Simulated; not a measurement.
**How far is this Zn3CdS4 from the hull?**

Computed with DFT PBE, scalar-relativistic, plane waves, PAW. All cells share a 420 eV cutoff and Γ-centred k meshes spaced at most about 0.3 Å⁻¹ (2π included). No spin polarisation.

Formation energies are uncorrected and refer to the elements' standard structures at the same level.

These are static total energies at zero pressure. The reference form of S is held partly by dispersion forces, which this level lacks.

The competitors are the elements and 9 reference phases of this chemical system (from databases or known types, among them Cd2S, CdS, CdS2, Zn3Cd, Zn3CdS4, ZnCd3S4, ZnCdS2, ZnS), relaxed at the same level; other known phases may be missing.

The candidate was reached from: Zn and Cd ordered on zinc blende sites.

```cif
data_structure
_symmetry_space_group_name_H-M 'P 1'
_symmetry_Int_Tables_number 1
_cell_length_a 3.9214
_cell_length_b 3.9214
_cell_length_c 11.1960
_cell_angle_alpha 90.000
_cell_angle_beta 90.000
_cell_angle_gamma 90.000
_cell_volume 172.17
loop_
_atom_site_label
_atom_site_type_symbol
_atom_site_fract_x
_atom_site_fract_y
_atom_site_fract_z
_atom_site_occupancy
Zn1 Zn 0.50000 0.50000 0.26219 1
Zn2 Zn 0.00000 0.00000 0.50000 1
Zn3 Zn 0.50000 0.50000 0.73781 1
Cd1 Cd 0.00000 0.00000 0.00000 1
S1 S 0.50000 0.00000 0.38115 1
S2 S 0.00000 0.50000 0.61885 1
S3 S 0.50000 0.00000 0.85585 1
S4 S 0.00000 0.50000 0.14415 1
```

Task: Where does it stand against these competitors?

Result: Not stable. Its formation energy is -0.769 eV/atom. The lowest competing mixture at this composition is this:

```json
{"phase": "CdS", "space group": "P6_3mc (No. 186)", "source": "COD", "share of atoms": "0.2500", "ΔE_f (eV/atom)": "-0.660"}
{"phase": "ZnS", "space group": "F-43m (No. 216)", "source": "COD", "share of atoms": "0.7500", "ΔE_f (eV/atom)": "-0.822"}
```

The mixture lies at -0.781 eV/atom, and the candidate lies 12 meV/atom above it. The candidate matches no cell in the subsets of the Crystallography Open Database and the Materials Project at hand. That margin is within the range where metastable phases are often made. Whether it is a true minimum wasn't tested by phonons.
